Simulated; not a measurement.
Structure optimisation: hafnium, omega (AlB2-type)

The calculation used an electronic-structure code, DFT, RPBE, plane waves (420 eV) with PAW, scalar-relativistic. (PAW data from PBE, frozen cores regenerated.)

k-point mesh 7×7×10, Fermi-Dirac smearing 0.1 eV, no spin polarisation. Cell and atoms relax.

Starting structure:

```
Hf
1.0
     5.01956    0.00000    0.00000
    -2.50978    4.34706    0.00000
     0.00000    0.00000    3.07699
Hf
3
Direct
  0.00000 0.00000 0.00000
  0.33333 0.66667 0.50000
  0.66667 0.33333 0.50000
```

Q: The pressure at the start is 2.6 GPa. By how much does the volume change?

A: From 22.38 to 22.94 Å³ per atom, 2.5 %. The final cell has a = 5.041 Å, c = 3.127 Å (c/a = 0.620).

Q: How much energy does the relaxation gain?

A: 5.8 meV per atom.

Time and hardware: the RPBE relaxation behind this (3 atoms in its input) took 42 s of wall time on 2 threads of AMD EPYC 7R43 (Zen 3). The host was shared with other jobs. The program was a development build.
